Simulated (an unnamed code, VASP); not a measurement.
**Cross-check of C215N (N_C) between VASP and the unnamed code**

Aim: how closely do two programs agree when they are given the same cell, functional and k mesh? The cell is taken from a series of runs on this material, whose earlier steps may have relaxed, scaled, displaced or heated it; both programs get it as it stands.

Calculated with the unnamed code; plane waves, with VASP 6.6.1 beside it; PBEsol.

### Step 1. The structure

The cell holds 216 atoms: 215 C and 1 N. Its edges and angles: a = 10.636 Å, b = 10.636 Å, c = 10.636 Å, α = 90.0°, β = 90.0°, γ = 90.0°. It derives from C (C (Fd-3m)). Nearest the centre at fractional (0.417, 0.417, 0.417): N216 at 0.33 Å, C108 at 1.53 Å, C107 at 1.53 Å, C105 at 1.53 Å, C106 at 1.82 Å, C111 at 2.47 Å, C102 at 2.47 Å, C110 at 2.48 Å. The cell carries charge −1.

### Step 2. The unnamed code: single point, PBEsol

The unnamed code runs on its default PAW (the set named soft_2) files.

With cell and atoms fixed, the geometry can't cause a difference; cores, projectors, grids and the points listed under the comparison can.

input.yaml reads:

```yaml
crystal:
  checkpoint: "../qm1.relax.run"
  host: checkpoint
total_charge: -1
basis:
  ecutwfc: 420
  xc_grid: 2
hamiltonian:
  xc: pbesol
kpoints:
  mp_grid: { grid: [2, 2, 2], shift: [0.5, 0.5, 0.5] }
scf:
  occupations: { method: fixed }
  max_iter: 100
output:
  forces: true
  charged_corrections:
    epsilon: 5.87
    static_epsilon: 5.87
    defect_position: [0.416667, 0.416667, 0.416667]
  eigenvalues: true
  eigenstates: { localisation: true }
  populations: true
checkpoint:
  read: "../qm1.relax.run"
  write: "../qm1.semi.run"
  compress: false
  write_wavefunctions: false
  write_every: 100000
```

Command:

```console
$ dft run input.yaml --threads 10 --pin off --max-ram 65945MiB --backend cuda --events-out ev --progress --plain --runs-dir out
```

Numbers of over 12 decimals in the logs are rounded to 6 here.

The program printed:

```text
crystal.checkpoint: the structure is that of <dir>, a `relax` run, at its step 12: its result, under pbesol at a charge of -1 e; 216 atoms read, 0 with a starting moment; crystal.structure_sha256 for this input is
Engine: dft, x86_64-unknown-linux-gnu
Pseudopotentials: kind: paw
Pseudopotential: C, paw, valence charge 4, recommended cutoff 420 eV (normal), C.paw
Pseudopotential: N, paw, valence charge 5, recommended cutoff 420 eV (normal), N.paw
Functional definition: PBEsol
  exchange = pbesol_x
  correlation = pbesol_c
device memory: the entry about to start is reckoned to put 23.0 GiB on a device that reports 78.6 GiB free
GPU FFT provider: cuFFT
GPU libraries: cuBLAS 13.8.2, cuFFT 12.4.0, cuSOLVER 12.3.4
Crystal: 216 atoms, lattice volume = 1203.251 Å³
Basis set: ecut = 420 eV, 23583 PW (Γ), exchange–correlation on 144×144×144 points (8 copies of the dense FFT grid, shifted against one another)
Bands: 649, of which v1, the nominal top of the filled ones, is band 433 counted from 1 (432 counted from 0)
Symmetry: 1 space group operations
Space group: P1 (ITA 1), of the structure as read, at distance tolerance 1.1e-4 Å
k-points: 4 of 8 (time reversal used)
Non-local potential: C, projectors of the file, l = 0: 2, l = 1: 2, l = 2: 1
Non-local potential: N, projectors of the file, l = 0: 2, l = 1: 2, l = 2: 1
PAW form: soft (Blöchl's): semilocal exchange-correlation on the pseudo side does not see the compensation charge
PAW frozen core: C, regenerated for the run's functional, and the local potential with it (the file was generated under x = pbe(κ = 0.804, μ = 0.219515), c = pbe(β = 0.066725))
PAW frozen core: N, regenerated for the run's functional, and the local potential with it (the file was generated under x = pbe(κ = 0.804, μ = 0.219515), c = pbe(β = 0.066725))
PAW one-centre angular grid: C, 110 points (default); XC on 64 Gauss nodes
PAW one-centre angular grid: N, 110 points (default); XC on 64 Gauss nodes
Initial density: read from a saved state, or passed on in memory by an earlier SCF of this step, an earlier step, the calling program or the single point that the run made first
Initial wavefunctions: pseudopotential atomic-orbital guess — the wavefunctions supplied were not used: k-point sampling differs
GPU buffer pool allocated for 373248 grid points (all kernels)
GPU transforms: local potential and band sums: pruned to the plane-wave sphere, on 72×72×72
Functional: x = pbesol(κ = 0.804, μ = 0.123457), c = pbesol(β = 0.046)
iter 1 solved again at ethr=4.25e-7 eV; its pass at ethr=3.10e-3 eV (dr2=3.68e-3 eV) is discarded
SCF iter   1: F=—  HF=-53391.302373 eV  |F-HF|=—  |Δ(HF+E_count)|=         —  Δρ=4.79e-4  dr2=2.29e-3  ethr=4.25e-7  ⟨swp⟩=3.0  Hψ=15534  notcnv=0  defer=856
preconditioner: auto → Resta (q_TF=auto, 2.583 Å⁻¹)  ε∞=4.4  [insulator: Δε(μ)=1.051 eV  Ē_g=17.146 eV  n_scr=364 (ndim 8)  ℏωp=31.5 eV  f_vac=0.000  ε∞_Penn≈4.4]
SCF iter   2: F=—  HF=-53391.300069 eV  |F-HF|=—  |Δ(HF+E_count)|=   2.30e-3  Δρ=2.54e-4  dr2=4.00e-4  ethr=2.64e-7  ⟨swp⟩=2.0  Hψ=2457  notcnv=0  defer=828
SCF iter   3: F=—  HF=-53391.301877 eV  |F-HF|=—  |Δ(HF+E_count)|=   1.81e-3  Δρ=7.28e-5  dr2=5.66e-5  ethr=4.62e-8  ⟨swp⟩=2.0  Hψ=2931  notcnv=0  defer=816
SCF iter   4: F=—  HF=-53391.305676 eV  |F-HF|=—  |Δ(HF+E_count)|=   3.80e-3  Δρ=1.46e-5  dr2=1.83e-6  ethr=6.53e-9  ⟨swp⟩=3.0  Hψ=3515  notcnv=0  defer=816
SCF iter   5: F=—  HF=-53391.305676 eV  |F-HF|=—  |Δ(HF+E_count)|=   2.62e-8  Δρ=4.28e-6  dr2=1.27e-7  ethr=2.11e-10  ⟨swp⟩=2.0  Hψ=3508  notcnv=0  defer=816
SCF iter   6: F=-53391.305676 eV  HF=-53391.305676 eV  |F-HF|=9.75e-10  |Δ(HF+E_count)|=   3.24e-8  Δρ=5.72e-7  dr2=3.18e-9  ethr=1.15e-11  ⟨swp⟩=15.8  Hψ=15008  notcnv=0
SCF 1 converged in 6 iterations: F = -53391.305676 eV  dr2 = 3.18e-9
  greatest PAW one-centre occupation: 0.777 electrons in one spin orbital (limit 2), on the N atom at site 108 (counted from 0), in its partial waves of l = 0
SCF converged after 6 iterations
Free energy (F): -53391.305676 eV
Harris-Foulkes:  -53391.305676 eV  (|F-HF|=9.75e-10)
Internal energy: -53391.305676 eV  (E = F + TS)
E sigma→0 (E₀):  -53391.305676 eV
Fermi energy:    17.059007 eV
--- Per-component energies (eV) ---
  E_band       = 3896.628934
  E_kinetic    = 20076.312116
  E_local      = -13137.885403  (includes V_loc(G=0)·N_el)
  E_nonlocal   = 5814.724359
  E_hartree    = 2862.606903
  E_xc         = -10506.716698
  E_vxc        = -13087.673477  (∫ρ·V_xc dr)
  E_paw        = -20632.757911  (= ΣΔE_a)
  E_vpaw       = -1494.064764  (= ΣTr[D̂ρ^β])
  E_aug_tail   = 0.001881  (compensation charges beyond the density's cutoff)
  E_ewald      = -37872.155630
  E_core_change = 4.564708  (= ΣΔE_core)
  E_smearing   = -0.000000  (= −TS)
  E_closure    = -0.000000  (closes the sum)
  E_deformation_potential = -21.947134  (in the stress; not in F)
[...]
--- Löwdin populations: 216 sites ---
  site symbol       q [e]
     0      C      3.9904
     1      C      3.9909
     2      C      3.9903
     3      C      3.9903
     4      C      3.9903
     5      C      3.9896
     6      C      3.9908
     7      C      3.9908
     8      C      3.9909
     9      C      3.9905
    10      C      3.9901
    11      C      3.9898
    12      C      3.9901
    13      C      3.9917
    14      C      3.9917
    15      C      3.9900
    16      C      3.9900
    17      C      3.9900
    18      C      3.9900
    19      C      3.9904
    20      C      3.9910
    21      C      3.9903
    22      C      3.9911
    23      C      3.9917
[...]
208      C      3.9904
   209      C      3.9900
   210      C      3.9900
   211      C      3.9900
   212      C      3.9910
   213      C      3.9904
   214      C      3.9904
   215      C      3.9904
  spilling = 0.003342 (of n_electrons = 866.000000)
```

The job ended after 9.5 s (1 × NVIDIA H100 80GB HBM3 with 10 threads of AMD EPYC 7R13 (Zen 3), shared host; peak memory 3.4 GiB).

Reading the cycles: dr2 is the Hartree energy of the density residual (eV), the measure of convergence; HF is the Harris–Foulkes estimate of the energy, which meets the free energy F at convergence.

### Step 3. VASP: single point, PBEsol

The same cell, functional and mesh now go to VASP, with its own data sets.

Lines of VASP's logs that name or quote its potential files are left out.

INCAR reads:

```
SYSTEM = C215N
PREC = Accurate
ENCUT = 520
EDIFF = 1E-06
NELM = 120
ISMEAR = 0
SIGMA = 0.01
LREAL = Auto
ALGO = Normal
GGA = PS
NELECT = 866
NBANDS = 584
LORBIT = 11
LWAVE = .FALSE.
LCHARG = .FALSE.
ISIF = 2
ISYM = 0
LASPH = .TRUE.
GGA_COMPAT = .FALSE.
EFERMI = MIDGAP
```

POSCAR reads:

```
C215N
1.0
   10.6361743075      0.0000000000      0.0000000000
    0.0000000000     10.6361743075      0.0000000000
    0.0000000000      0.0000000000     10.6361743075
C N
215 1
Direct
    0.9997364668      0.9998045202      0.0001197458
    0.0003023075      0.1664726601      0.1667867119
[... 9 atom lines left out ...]
    0.1677186205      0.1674372331      0.3334419106
[... 3 atom lines left out ...]
    0.2519112231      0.2515278402      0.4172822304
[... 10 atom lines left out ...]
    0.1677186227      0.3331255894      0.1677537005
[... 3 atom lines left out ...]
    0.2519169552      0.4169674244      0.2518484256
[... 3 atom lines left out ...]
    0.1674871740      0.3345921573      0.5005485746
    0.1674870740      0.5002287117      0.3349082171
    0.0836819808      0.4168899045      0.4172079208
[... 1 atom line left out ...]
    0.2477500833      0.4204345750      0.5851409123
    0.2477510446      0.5848291714      0.4207604545
[... 33 atom lines left out ...]
    0.3336053333      0.1648080518      0.1651205035
[... 3 atom lines left out ...]
    0.4172038655      0.2467237209      0.2470378514
[... 3 atom lines left out ...]
    0.3334087442      0.1668218734      0.4996399905
[... 1 atom line left out ...]
    0.5007714558      0.1646281032      0.3322939071
    0.4168190617      0.0826190646      0.4162959558
    0.4158766510      0.2514675666      0.5811431521
[... 1 atom line left out ...]
    0.5860717074      0.2466750477      0.4157986454
[... 3 atom lines left out ...]
    0.4996347791      0.1673849906      0.6652880847
[... 5 atom lines left out ...]
    0.3334079987      0.4993269966      0.1671399573
    0.5007788151      0.3319790062      0.1649334975
[... 1 atom line left out ...]
    0.4168220996      0.4159791182      0.0829280847
    0.4158769727      0.5808254405      0.2517789425
    0.5860878640      0.4154907075      0.2469694300
[... 1 atom line left out ...]
    0.3387629686      0.3308987732      0.3312250651
    0.3169785710      0.5151157397      0.5154368267
    0.5020539354      0.3308246061      0.4942083415
    0.5020673852      0.4938688616      0.3311366373
    0.4121790227      0.5847815636      0.5850933898
    0.5813676373      0.4168356580      0.5811616328
    0.5813770695      0.5808500879      0.4171492146
    0.3324960542      0.3345505838      0.6654360817
[... 2 atom lines left out ...]
    0.4980782204      0.5000786395      0.6653879098
    0.4158639087      0.4168047360      0.7493395870
[... 5 atom lines left out ...]
    0.4996430199      0.6649718165      0.1677007608
[... 5 atom lines left out ...]
    0.3325033565      0.6651200240      0.3348639919
[... 1 atom line left out ...]
    0.4980803368      0.6650708292      0.5003887944
[... 1 atom line left out ...]
    0.4158680590      0.7490240346      0.4171173548
[... 3 atom lines left out ...]
    0.3329374493      0.6690019064      0.6693152381
[... 16 atom lines left out ...]
    0.6680119569      0.1646842737      0.4994022218
[... 15 atom lines left out ...]
    0.6680152598      0.4990907589      0.1649947498
[... 6 atom lines left out ...]
    0.6681065548      0.3319304004      0.3322399425
    0.6659652932      0.4992977255      0.4996110053
[... 2 atom lines left out ...]
    0.7501826423      0.4159518096      0.4162645716
[... 3 atom lines left out ...]
    0.6653594883      0.3330747236      0.6653109639
[... 15 atom lines left out ...]
    0.6653630485      0.6649949790      0.3333859028
[... 15 atom lines left out ...]
    0.4348245734      0.3984198458      0.3987729333
```

KPOINTS reads:

```
Points of the shifted mesh
8
Reciprocal
 0.2500000000  0.2500000000  0.2500000000 1
 0.2500000000  0.2500000000  0.7500000000 1
 0.2500000000  0.7500000000  0.2500000000 1
 0.2500000000  0.7500000000  0.7500000000 1
 0.7500000000  0.2500000000  0.2500000000 1
 0.7500000000  0.2500000000  0.7500000000 1
 0.7500000000  0.7500000000  0.2500000000 1
 0.7500000000  0.7500000000  0.7500000000 1
```

The projector-augmented-wave data sets are C and N (PBE family, release 64).

Command:

```console
$ export OMP_NUM_THREADS=3
$ mpirun -np 1 vasp_std
```

The program printed:

```text
[banner, memory and clock lines left out]
running    1 mpi-ranks, on    1 nodes
[...]
Offloading initialized ...    1 GPUs detected
[...]
|                                                                             |
|               ----> ADVICE to this user running VASP <----                  |
|                                                                             |
|     You enforced a specific xc type in the INCAR file but a different       |
|     [... a line on the potential file left out ...]
|     I HOPE YOU KNOW WHAT YOU ARE DOING!                                     |
|                                                                             |

 LDA part: xc-table for (Slater+PW92), standard interpolation
 POSCAR, INCAR and KPOINTS ok, starting setup
[...]
entering main loop
       N       E                     dE             d eps       ncg     rms          rms(c)
DAV:   1     0.270025401407E+04    0.27003E+04   -0.46263E+05  9344   0.146E+03
DAV:   2    -0.188781710313E+04   -0.45881E+04   -0.43640E+04 11304   0.290E+02
DAV:   3    -0.213330486185E+04   -0.24549E+03   -0.24307E+03 11704   0.631E+01
DAV:   4    -0.213828479941E+04   -0.49799E+01   -0.49602E+01 11736   0.892E+00
DAV:   5    -0.213839685523E+04   -0.11206E+00   -0.11187E+00 11712   0.131E+00BRMIX: very serious problems
 the old and the new charge density differ
 old charge density:   865.00000 new  866.00000
    0.599E+01
DAV:   6    -0.208012376826E+04    0.58273E+02   -0.42375E+01 10760   0.827E+00    0.351E+01
DAV:   7    -0.206085513010E+04    0.19269E+02   -0.51622E+01 10888   0.884E+00    0.766E+00
DAV:   8    -0.206088620563E+04   -0.31076E-01   -0.22517E+00 11264   0.212E+00    0.271E+00
DAV:   9    -0.206085915794E+04    0.27048E-01   -0.62873E-01 11360   0.116E+00    0.112E+00
[...]
DAV:  14    -0.206083602274E+04    0.38152E-04   -0.55186E-04 12320   0.373E-02    0.192E-02
DAV:  15    -0.206083602097E+04    0.17716E-05   -0.10371E-04 11072   0.143E-02    0.147E-02
DAV:  16    -0.206083602040E+04    0.57570E-06   -0.88395E-06 11160   0.351E-03
   1 F= -.20608360E+04 E0= -.20608360E+04  d E =0.000000E+00
```

OUTCAR, selected parts (step 3):

```text
  FREE ENERGIE OF THE ION-ELECTRON SYSTEM (eV)
  ---------------------------------------------------
  free  energy   TOTEN  =     -2060.8360203955 eV

  energy  without entropy=    -2060.8360203955  energy(sigma->0) =    -2060.83602040
```

The run ends at a pressure of 7.13 GPa, with forces up to 0.20 eV/Å.

### Step 4. Side by side

Known differences besides the potentials themselves: fixed occupations in the unnamed code, narrow Gaussian smearing in VASP; the cutoff is 420 eV in the unnamed code and 520 eV in VASP (PREC = Accurate, projectors in real space); the unnamed code makes its cores anew for this functional, VASP keeps those of its PBE data sets. Total energies have different zeros and are not compared.

Compared:

| quantity | unnamed code | VASP | difference |
| --- | --- | --- | --- |
| gap on the k mesh (eV) | 1.039 | 1.035 | +0.004 |

The largest component of a force difference here is 44 meV/Å. A gap on the mesh is an upper bound, since the band edges may lie between its points. The cell carries a charge of -1 e against a uniform background, so its pressure also hangs on how the neutralising background is counted, and in a defect's cell a gap may be the spacing between its levels.

### Step 5. Results

```yaml
difference_in_gap_on_the_k_mesh_single_point_pbesol: 0.0043 eV
```

In words: The difference in gap on the k mesh is 0.0043 eV (single point, PBEsol), within the 0.08 eV picked in this series as the mark of a large difference. How closely two codes agree says nothing of how well the functional describes the real material.

[Lines on the potential files, build, host, timing and source positions are cut from VASP's logs without a mark.]

[Logs are printed without paths, hosts, clocks, repeated set-up lines and the standing remarks that a program may print on its own settings, such as how far it seeks lower states.]

[Hosts, paths, dates, database ids (printed as entryN), source tags and the programs' standing remarks are cut or masked in the printed files.]

[VASP runs that did not converge can be left out without a line of their own.]
